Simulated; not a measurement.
# A plane-wave run on Sc2IrRu

The input, for the program (plane waves, PAW):

```yaml
crystal:
  lattice:
    - [6.57725, 0.067637, -0.034911]
    - [0.033818, 3.222507, -0.028152]
    - [-0.017455, -0.028152, 3.174747]
  atoms:
    - { symbol: Sc, position: [0.264445, 0.475387, 0.458499] }
    - { symbol: Sc, position: [0.748794, 0.418734, 0.516098] }
    - { symbol: Ru, position: [0.978691, 0.030373, 0.02776] }
    - { symbol: Ir, position: [0.527565, 0.028137, 0.059948] }
kpoints:
  mp_grid: { grid: [3, 6, 6], shift: [0.0, 0.0, 0.0] }
magnetization:
  spin_polarized: false
scf:
  occupations: { method: tetrahedron }
  lower_state_search: "off"
  max_iter: 200
hamiltonian:
  pseudopotentials: { kind: paw }
  xc: r2scan
basis:
  ecutwfc: 500
  fft_grid_basis: typed
output:
  forces: true
  stress: true
  eigenvalues: true
  bader: true
  populations: true
  elf: true
  write_potential: true
  volumetric_format: npy
  dos:
    e_range: [-12, 8]
    de: 0.05
    projected: { site_lists: { Ir: [Ir], Ru: [Ru], Sc: [Sc] } }
checkpoint:
  read: saved_state
```

The run starts from an earlier solution of this cell. 

Excerpt of what it printed:

```
band count auto-derived: 34 (N_el = 55.0; filled up to band 28; 33 by the electrons, moments and atoms)
Pseudopotentials: kind: paw
Pseudopotential: Sc, paw, valence charge 11, recommended cutoff 500 eV (meta_gga), Sc.paw
Pseudopotential: Ru, paw, valence charge 16, recommended cutoff 500 eV (meta_gga), Ru.paw
Pseudopotential: Ir, paw, valence charge 17, recommended cutoff 500 eV (meta_gga), Ir.paw
Functional definition: r2SCAN
  exchange = r2scan_x(k0 = k0, k1 = k1, a1 = a1)
  correlation = r2scan_c
scf.n_extra_bands: the run solves 40 bands and not the automatic 34, as the state that it takes up was solved on those
Crystal: 4 atoms, lattice volume = 67.275 Å³
Basis set: ecut = 500 eV, 1707 PW (Γ), exchange–correlation on 192×96×96 points (64 copies of the dense FFT grid, shifted against one another)
Bands: 40, of which v1, the nominal top of the filled ones, is band 28 counted from 1 (27 counted from 0)
Symmetry: 1 space group operations
Space group: P1 (ITA 1), of the structure as read, at distance tolerance 4.1e-5 Å
k-points: 56 of 108 (time reversal used)
Initial density: read from a saved state, or passed on in memory by an earlier SCF of this step, an earlier step, the calling program or the single point that the run made first
Functional: x = r2scan, c = r2scan; τ floored in thin density (d = 2e-4 eV/Å³)
Free energy (F): -22122.9558 eV
Harris-Foulkes:  -22122.9558 eV  (|F-HF|=3.18e-8)
Internal energy: -22122.9533 eV  (E = F + TS)
E sigma→0 (E₀):  -22122.9558 eV
Entropy (-TS):   -0.0025 eV (-0.634 meV/atom)
Fermi energy:    16.4939 eV
--- Forces (eV/Å), atoms counted from 1 ---
  atom   1  Sc    -1.4852     0.9302     1.0479
  atom   2  Sc     1.8739     2.7749     1.2074
  atom   3  Ru     1.7831    -1.4121    -0.3325
  atom   4  Ir    -2.1718    -2.2929    -1.9228
--- Stress (GPa, compression-positive) ---
        1.3134       0.3114       1.1261
        0.3114       3.7797       3.2375
        1.1261       3.2375       7.4065
  P = ⅓ Tr σ = 4.1665 GPa (41.665 kbar)
--- Bader charges: 4 sites ---
  site symbol  charge [e]  shift [e]
     0     Sc      1.5495     0.0000
     1     Sc      1.4603     0.0000
     2     Ru     -1.3375     0.0001
     3     Ir     -1.6723     0.0001
```

Origin: a cell with a point defect, so it need not be a known compound. Caveats: empty levels are not fully converged; forces and stress under tetrahedra may miss the slope of the energy; the k mesh is coarse if the cell is a metal; atoms or cell far from equilibrium.

Cost: the run behind this (4 atoms in its input) took 53 s of wall time on one thread (processor not recorded). The program was a development build.
